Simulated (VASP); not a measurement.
Here is a VASP 6.6.1 calculation.

Contents of INCAR:

```
PREC = Accurate ; ENCUT = 520
EDIFF = 1E-6 ; ISMEAR = 0
SIGMA = 0.05 ; LREAL = False
LASPH = True ; NELM = 100
ALGO = Fast ; ISIF = 2
LWAVE = False ; LCHARG = False
LDIPOL = True ; IDIPOL = 3
DIPOL = 0.5 0.5 0.407 ; GGA = PE
IVDW = 12 ; NBANDS = 35
```

File KPOINTS:

```
regular mesh
0
Gamma
  9 9 1
```

POSCAR

```
Te2Mo
1.0
    3.5043822732      0.0000000000      0.0000000000
   -1.7521911366      3.0348840732      0.0000000000
    0.0000000000      0.0000000000     24.7669746304
Mo Te
2 4
Direct
    0.0000000000      0.0000000000      0.2550470436
    0.0000000000      0.1666666667      0.5584142262
    0.3333333333      0.6666666667      0.3284005187
    0.3333333333      0.6666666667      0.1816935684
    0.3333333333      0.8333333333      0.6317677013
    0.3333333333      0.8333333333      0.4850607510
```

Potentials or basis: VASP PAW PBE potentials, release 64 (Mo_sv, Te).

Run with:

```bash
$ cat potpaw_PBE.64/Mo_sv/POTCAR potpaw_PBE.64/Te/POTCAR > POTCAR
$ mpirun -np 1 vasp_std > vasp.out
```

Problem. What does it give for the band gap on the k mesh?

Solution. 1.13 eV, indirect (least direct gap 1.15 eV).

Problem. What does it give for the dispersion energy per atom?

Solution. -0.451 eV.

Forces in eV/Å, atoms in the order of the input:
```
Mo   0.007 -0.012 -0.007
Mo  -0.007  0.012  0.007
Te   0.022 -0.037 -0.001
Te  -0.001  0.001 -0.003
Te   0.000 -0.001  0.003
Te  -0.021  0.037  0.001
```

Caveat: spin-orbit coupling is left out, which moves the levels of the heavy elements.

The PBE+D3(BJ) single point behind this (6 atoms in its input) took 4.1 min of wall time on one MPI rank of AMD EPYC 9R45 (Zen 5). The host was shared, so the time is rough.
